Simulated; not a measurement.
# SnGe: a single-point run

The task is a single-point run on SnGe. The structure is shown as the input types it. The cell is built on a prototype (zincblende) and needn't be the phase found in nature.

Program: an electronic-structure code. Level of theory: density functional or hybrid calculation with the settings of its input, plane waves (as first typed). These are calculated values, not measurements.

5 further runs of the same task are left out: 1 for a known fault of the program, 4 that didn't finish.

**1. Starting point**

Symmetry: F-43m, No. 216, cubic system. Conventional cell: a = 6.131 Å, b = 6.131 Å, c = 6.131 Å, α = 90.00°, β = 90.00°, γ = 90.00°. Sn (site symmetry -43m) is surrounded by 4 Ge at 2.65 Å. Ge (site symmetry -43m) is surrounded by 4 Sn at 2.65 Å.

As a file:

```xyz
2
Lattice="0.0000 3.0656 3.0656 3.0656 0.0000 3.0656 3.0656 3.0656 0.0000" Properties=species:S:1:pos:R:3 pbc="T T T"
Sn    0.0000    0.0000    0.0000
Ge    1.5328    1.5328    1.5328
```

**2. Input and run**

The input, input.yaml:

```yaml
crystal:
  lattice:
    - [0.0, 3.065589199, 3.065589199]
    - [3.065589199, 0.0, 3.065589199]
    - [3.065589199, 3.065589199, 0.0]
  atoms:
    - { symbol: Sn, position: [0.0, 0.0, 0.0] }
    - { symbol: Ge, position: [0.25, 0.25, 0.25] }
kpoints:
  mp_grid: { grid: [1, 1, 1] }
hamiltonian:
  xc: pbesol
scf:
  occupations: { method: fermi_dirac, width: 0.02 }
  n_extra_bands: 4
output:
  forces: true
  stress: true
  eigenvalues: true
```

On the command line:

```console
$ dft run input.yaml --threads 4 --pin off --max-ram 3686MiB --backend cpu --events-out ev --progress --plain --runs-dir out
```

**Question.** How will this run end, and is anything wrong with its input?

The run converged and reported no error. It gives a pressure of 70 GPa, which is large; a structure far from rest gives such values too, whatever the setting.

The suspect setting: kpoints.mp_grid.grid is [1, 1, 1]. Band dispersion is ignored when only one k-point is used.

Run again and compare: set kpoints.mp_grid.grid to [6, 6, 6].

Time and hardware: of two timed runs behind this (inputs of 2 atoms), the shorter took 0.74 s of wall time and the longer 1.5 s, on 4 threads of Arm Neoverse N1. For example: PBEsol single point, 1.5 s. The hosts were shared, so the times are rough. The program was a development build.
